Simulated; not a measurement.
Zn2TeS, ordered on the zincblende lattice (P-4m2) with 4 atoms a cell at its r2SCAN geometry. One HSE06 run serves as the base. The settings are then varied one at a time, some on purpose to values that make no sense. Doubtful ones may also carry a cap on iterations. All numbers are computed, and spin polarisation is off unless an edit sets a moment.

Base input:
```yaml
crystal:
  lattice:
    - [4.0824694091, 0.0, 0.0]
    - [0.0, 4.0824694091, 0.0]
    - [0.0, 0.0, 5.7243019582]
  atoms:
    - { symbol: S, position: [0.0, 0.0, 0.0] }
    - { symbol: Zn, position: [0.0, 0.5, 0.7813421481] }
    - { symbol: Te, position: [0.5, 0.5, 0.5] }
    - { symbol: Zn, position: [0.5, 0.0, 0.2186578519] }
kpoints:
  mp_grid: { grid: [4, 4, 2] }
hamiltonian:
  xc: hse06
scf:
  occupations: { method: fixed }
  n_extra_bands: 5
output:
  forces: true
  stress: true
  eigenvalues: true
  write_density: true
  write_potential: true
  elf: true
  volumetric_format: npy
```

Base results:
```
Basis set: ecut = 420 eV, 1875 PW (Γ)
Symmetry: 8 space group operations
Space group: P-4m2 (ITA 115)
k-points: 12 of 32
Exchange kernel: α = 0.2500, screened, ω = 0.2079 Å⁻¹, Wigner–Seitz truncation, v(0) = 1010.8902 eV·Å³, q-mesh 4×4×2
hybrid SCF converged: 2 outer / 12 inner (+3 warm-up)
Free energy (F): -14527.598886 eV
Fermi energy:    6.257588 eV
--- Forces (eV/Å), atoms counted from 1 ---
  atom   1  S       0.00000      0.00000      0.00000
  atom   2  Zn      0.00000      0.00000    -0.00434
  atom   3  Te      0.00000      0.00000      0.00000
  atom   4  Zn      0.00000      0.00000      0.00434
--- Stress (GPa, compression-positive) ---
        1.219657       0.000000       0.000000
        0.000000       1.219657       0.000000
        0.000000       0.000000       0.921685
  P = ⅓ Tr σ = 1.1203 GPa (11.203 kbar)
--- Band table (eV; the first three rows and the last of 12) ---
  k-point 0: bands = […, 0.8093, 3.2923, 3.2923, 5.8744, 6.2576, 6.2576, 8.1769, 9.9274, 10.1667, 12.4464, …]
  k-point 1: bands = […, 2.7923, 3.1262, 3.6863, 3.6863, 5.5187, 5.5187, 10.1590, 10.2857, 11.0711, 11.6069, …]
  k-point 2: bands = […, 0.9540, 2.3956, 3.6058, 3.9435, 4.9866, 6.1456, 9.4844, 10.7714, 11.7750, 12.5319, …]
  k-point 11: bands = […, 0.8881, 0.8881, 2.8466, 2.9987, 2.9987, 3.4247, 11.7906, 12.1560, 12.1560, 12.5246, …]
```
The gap over this mesh is 1.919 eV.

Run as `dft run input.yaml --threads 4 --pin off --max-ram 3686MiB --backend cpu --events-out ev --progress --plain --runs-dir out`.

Task: What happens with this change?
```yaml
kpoints:
  mp_grid: { grid: [5, 5, 5] }
```

Result: The free energy moves by -9.1 meV an atom, the mean stress by -0.1 GPa and the gap on the mesh by -0.007 eV (to 1.912). The difference shows how far the base mesh is converged.
Lines that differ from the base's log, and the results:
```
k-points: 18 of 125 (time reversal used)
Exchange kernel: α = 0.2500, screened, ω = 0.2079 Å⁻¹, Wigner–Seitz truncation, v(0) = 1046.0796 eV·Å³, q-mesh 5×5×5
hybrid SCF converged: 2 outer / 12 inner (+3 warm-up)
Free energy (F): -14527.635117 eV
Fermi energy:    6.256479 eV
--- Stress (GPa, compression-positive) ---
        1.046357       0.000000       0.000000
        0.000000       1.046357       0.000000
        0.000000       0.000000       1.009963
  P = ⅓ Tr σ = 1.0342 GPa (10.342 kbar)
--- Band table (eV; the first three rows and the last of 18) ---
  k-point 0: bands = […, 0.8057, 3.2926, 3.2926, 5.8717, 6.2565, 6.2565, 8.1686, 9.9198, 10.1563, 12.4391, …]
  k-point 1: bands = […, 1.2555, 3.4082, 3.4082, 5.0185, 6.0125, 6.0125, 8.9287, 10.1081, 10.4922, 11.9227, …]
  k-point 2: bands = […, 2.2955, 3.6385, 3.6385, 3.6529, 5.5959, 5.5959, 9.8401, 10.4906, 10.9537, 11.5196, …]
  k-point 17: bands = […, 0.8657, 1.0264, 2.4778, 3.0740, 3.7698, 4.0130, 10.8477, 11.6162, 11.9922, 12.6137, …]
```

Task: The input is altered as follows. How does the run end?
```yaml
scf:
  exx: { singularity: regularized }
```

Result: Energy, stress and gap stay within 1 meV an atom, 0.1 GPa and 0.005 eV of the base. The result hardly depends on this setting here.

No spin-orbit coupling is included; it can move band edges with weight on the heavy atoms by tenths of an eV.

The program warns that its thresholds are loose for a hybrid's stress.

The meshes of the hybrids are coarse, so their gaps aren't converged to the digits shown.

Cost: 3 timed runs behind this (inputs of 4 atoms) needed 20 to 54 s of wall time each, on 4 threads (processor not recorded). For example: HSE06 single point, 21 s. The program was a development build.
